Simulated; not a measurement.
# Notes on LuIO

```yaml
crystal:
  lattice:
    - [3.81886, 0.00000, 0.00000]
    - [-0.02721, 3.76018, 0.00000]
    - [0.00000, 0.00000, 15.97564]
  atoms:
    - { symbol: Lu, position: [0.78668, 0.78455, 0.46117] }
    - { symbol: Lu, position: [0.25402, 0.24943, 0.03457] }
    - { symbol: I, position: [0.28574, 0.26349, 0.34905] }
    - { symbol: I, position: [0.76556, 0.75540, 0.14788] }
    - { symbol: O, position: [0.79023, 0.28513, 0.52793] }
    - { symbol: O, position: [0.29413, 0.78274, 0.52555] }
```

The numbers come from plane-wave PAW DFT: RPBE, no spin polarisation, 420 eV, 5×5×1 (shifted by 0.5, 0.5, 0 steps) k points, fermi-dirac occupations (width 0.1 eV). Nothing was relaxed.

Task: Is it stable against the elements?

Result: -0.78 eV an atom against the elements' usual phases (free molecules for gases, crystals otherwise, with no correction for O₂ or N₂), so it is bound against them; other compounds may still compete. Relaxing would lower it.

Task: Which atom feels the largest force, and which way?

Result: The largest is on Lu1: 2.05 eV/Å, components (0.20, -0.08, 2.04). It makes 67° with the line to a nearest neighbour, O6 at 2.14 Å.

Task: What do density and ELF say about some of the short contacts?

Result: Lu–O at 2.14 Å: least valence density 0.58 e/Å³ and ELF 0.18 there. I–Lu at 3.17 Å: least valence density 0.16 e/Å³ and ELF 0.12 there. I–O at 3.35 Å: least valence density 0.10 e/Å³ and ELF 0.10 there. Both are smooth PAW fields, read partly inside the augmentation spheres.

Task: Metal or insulator?

Result: It is a metal, with about 4.8 states/eV a cell as the mean within 0.25 eV of the Fermi level, mostly O p (55 %) and Lu d (22 %).

Origin: a slab in vacuum, so it need not be a known compound. Caveats: the exchange-correlation potential is rough where the density is thin; many states at the Fermi level without spin polarisation, so a magnetic state may lie lower; the k mesh is coarse if the cell is a metal; atoms or cell far from equilibrium; forces of this functional can be a tenth off on these datasets; stress is the mean over slab and vacuum.

The run behind this (6 atoms in its input) took 28 s (wall time) on 2 threads (processor not recorded). The program was a development build.
